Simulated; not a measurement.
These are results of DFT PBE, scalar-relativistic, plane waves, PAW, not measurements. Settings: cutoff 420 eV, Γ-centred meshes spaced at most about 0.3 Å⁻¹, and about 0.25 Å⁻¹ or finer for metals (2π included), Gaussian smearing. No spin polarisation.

Energies over the elements count from the elements' standard structures at the same level (O₂ as a molecule), with no fitted energy shifts.

All energies are static (0 K, no zero-point motion). The comparison covers the computed candidates alone. These runs have no spin–orbit coupling, which can matter for Te. The reference form of Te is held partly by dispersion forces, which this level lacks.

A search for Te3O gave 4 distinct relaxed structures. Coordination counts Te atoms around O (those within 1.25 times the shortest such distance or 1.15 times the sum of covalent radii). Cells relaxed within their symmetry can be saddle points.

Question: What is the best candidate for Te3O?

Answer: The one with space group Pm (No. 6), reached from: random cell. It has a = 4.507 Å, b = 3.242 Å, c = 7.781 Å, β = 99.5°, 28.0 Å³/atom, no gap on the mesh. Te on its first site has 1 O at 1.94 Å, 1 O at 2.73 Å and 4 Te at 3.07–3.24 Å; Te on its second site is surrounded by 1 Te at 2.92 Å, 3 Te at 3.13–3.24 Å, 1 O at 3.36 Å and 1 Te at 3.54 Å; Te on its third site has 1 O at 2.31 Å, 4 Te at 2.92–3.24 Å and 1 Te at 3.54 Å; O has 1 Te at 1.94 Å, 1 Te at 2.31 Å, 1 Te at 2.73 Å, 2 O at 3.24 Å and 1 Te at 3.36 Å. Its energy over the elements is −0.16 eV/atom. It lies below the elements, which doesn't yet make it stable against other compounds or structures. An observed structure of this formula, if there is one, may be missing.

Space group Pm (No. 6). a = 4.507 Å, b = 3.242 Å, c = 7.781 Å, α = 90.00°, β = 99.48°, γ = 90.00°
```csv
atom,site,symmetry,x,y,z
Te,1b,m,0.0284,0.5000,0.0380
Te,1b,m,0.2610,0.5000,0.6802
Te,1b,m,0.7754,0.5000,0.3815
O,1b,m,0.4602,0.5000,0.1152
```

Question: How much higher is the R-3 structure with 30.2 Å³/atom and coordination O 3 (reached from: a cell proposed by chemical analogy)?

Answer: 50 meV/atom. Its gap on the mesh is 0.06 eV. It holds Te–Te nets (shortest 2.97 Å).

Question: How much higher is the Amm2 structure with 29.3 Å³/atom and coordination O 2 (reached from: a cell proposed by chemical analogy)?

Answer: 153 meV/atom. It has no gap on its mesh. It holds Te–Te units of three or more atoms (shortest 2.94 Å).
